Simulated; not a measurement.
This TaO₂ structure is the end of a relaxation. The cell was found from a structure generator's guess, not taken from experiment.

All numbers below come from DFT PBE+D3(BJ), scalar-relativistic, plane waves, PAW. Cutoff 420 eV, Γ-centred mesh, Gaussian smearing, no spin polarisation.

```yaml
crystal:
  lattice:
    - [1.51803, 0.87643, 4.67847]
    - [-1.51803, 0.87643, 4.67847]
    - [0.00000, -1.75287, 4.67847]
  atoms:
    - { symbol: Ta, position: [0.50000, 0.50000, 0.50000] }
    - { symbol: O, position: [0.75389, 0.75389, 0.75389] }
    - { symbol: O, position: [0.24611, 0.24611, 0.24611] }
```

Energies over the elements count from the elements' standard structures at the same level (O₂ as a molecule), with no fitted energy shifts.

(1) Find its symmetry and describe it.

(2) How far does it lie from the elements in energy?

(3) Is it a metal?

(4) From what recipe could a structure generator have reached it?

Answers

(1) R-3m (No. 166), the cadmium chloride type. Conventional cell: a = 3.036 Å, c = 14.035 Å. Ta is surrounded by 6 O at 2.08 Å and 6 Ta at 3.04 Å; around O lie 3 Ta at 2.08 Å.

(2) −2.29 eV/atom. A negative formation energy is needed for stability but isn't enough: competing phases decide.

(3) Yes, bands cross the Fermi level on the 18×18×18 mesh.

(4) One such recipe: close-packed anion layers stacked AB, next cell at C, with sites between them filled layer by layer (R-3m, No. 166). Other recipes can lead to the same cell.

The last run used an 18×18×18 mesh for its 3-atom cell and Gaussian smearing of 0.10 eV. Spin–orbit coupling, which can matter for Ta, is left out. An odd number of electrons in the primitive cell allows no gap without spin; a larger cell or a magnetic state could open one. The cell is a metal run without spin; a magnetic state may lie lower. A structure relaxed within its symmetry needn't be a true minimum.

Wall-clock times with 3 atoms in the input, where recorded: PBE+D3(BJ) single point, 2.3 s; PBE+D3(BJ) cell relaxation (2 runs), 16 s to 5.6 min each. They ran on one thread of Arm Neoverse N1. Launch command: `dft run input.yaml --threads 1 --pin off --max-ram 2048MiB --backend cpu --events-out ev --progress --plain --runs-dir out`. This isn't a like-for-like benchmark. The hosts were shared, so the times are rough. The program was a development build.
